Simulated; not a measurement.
# BeSnSb₂ (ordering on zincblende): the band gap by level of theory

All numbers come from an electronic-structure code. (Calculated; non-magnetic; the phase may be known or hypothetical.)

Structure: BeSnSb₂ as one 4-atom ordering (R3m) on the zincblende lattice, at its r2SCAN minimum. It is trigonal, R3m (No. 160); a = 4.290 Å, c = 21.324 Å in the conventional setting, 28.33 Å³ an atom. Be is surrounded by 4 Sb at 2.51–2.53 Å; Sn is surrounded by 4 Sb at 2.80–2.82 Å; Sb is surrounded by 3 Be at 2.51 Å and 1 Sn at 2.80 Å; Sb is surrounded by 1 Be at 2.53 Å and 3 Sn at 2.82 Å.

```cif
data_structure
_symmetry_space_group_name_H-M 'R3m:H'
_symmetry_Int_Tables_number 160
_cell_length_a 4.2904
_cell_length_b 4.2904
_cell_length_c 21.3244
_cell_angle_alpha 90.000
_cell_angle_beta 90.000
_cell_angle_gamma 120.000
_cell_volume 339.95
loop_
_atom_site_label
_atom_site_type_symbol
_atom_site_symmetry_multiplicity
_atom_site_Wyckoff_symbol
_atom_site_fract_x
_atom_site_fract_y
_atom_site_fract_z
_atom_site_occupancy
Be1 Be 3 a 0.00000 0.00000 0.00755 1
Sn1 Sn 3 a 0.33333 0.66667 0.15905 1
Sb1 Sb 3 a 0.33333 0.66667 0.02778 1
Sb2 Sb 3 a 0.66667 0.33333 0.22229 1
```

Relaxed lattice by functional, symmetry kept:
```json
{"functional": "PBE", "k mesh": "6×6×6", "a (Å)": "4.315", "c (Å)": "21.469", "volume (Å³/atom)": "28.85"}
{"functional": "r2SCAN", "k mesh": "6×6×6", "a (Å)": "4.290", "c (Å)": "21.324", "volume (Å³/atom)": "28.33"}
{"functional": "PBEsol", "k mesh": "6×6×6", "a (Å)": "4.259", "c (Å)": "21.125", "volume (Å³/atom)": "27.66"}
{"functional": "LDA", "k mesh": "6×6×6", "a (Å)": "4.222", "c (Å)": "20.930", "volume (Å³/atom)": "26.92"}
{"functional": "HSE06", "k mesh": "4×4×4", "a (Å)": "4.295", "c (Å)": "21.137", "volume (Å³/atom)": "28.14"}
```

On this one geometry the levels give:
```csv
level,k mesh,gap (eV),kind,edges,least direct gap (eV)
LDA,8×8×8,none (overlap 0.54),–,–,–
PBE,8×8×8,none (overlap 0.46),–,–,–
PBE+SOC,8×8×8,none (overlap 0.57),–,–,–
r2SCAN,8×8×8,none (overlap 0.30),–,–,–
```
All runs use a smearing of 0.02 eV.
Wave cutoffs: 420 eV, 500 eV (r2SCAN).

With r2SCAN the bands overlap by 0.30 eV (counted from 1, band 23 peaks at Γ and band 24 bottoms out at F): no gap. PBE+SOC gives no gap: the lowest nominally empty band dips 0.57 eV below the top of the last filled one (its bottom at F, the top at Γ–T (0.25 of the way from Γ)), so the cell is a metal or semimetal at this level.

No level opens a gap, but no hybrid is among them, and semilocal functionals can close a real gap.

Only the levels marked +SOC include spin-orbit coupling.

Cost: 9 timed runs behind this (inputs of 4 atoms) needed 13 s to 6.4 min of wall time each (median 31 s), on 2 threads of Arm Neoverse V1. Of these: LDA single point, 13 s; PBE band structure, 16 s; PBEsol relaxation, 26 s; r2SCAN single point, 31 s; r2SCAN relaxation, 81 s; HSE06 relaxation, 6.4 min. Launch command: `dft run input.yaml --threads 2 --pin off --max-ram 2211MiB --backend cpu --events-out ev --progress --plain --runs-dir out`. The times give a sense of scale, and aren't a controlled comparison. The hosts were shared, so the times are rough. The program was a development build.
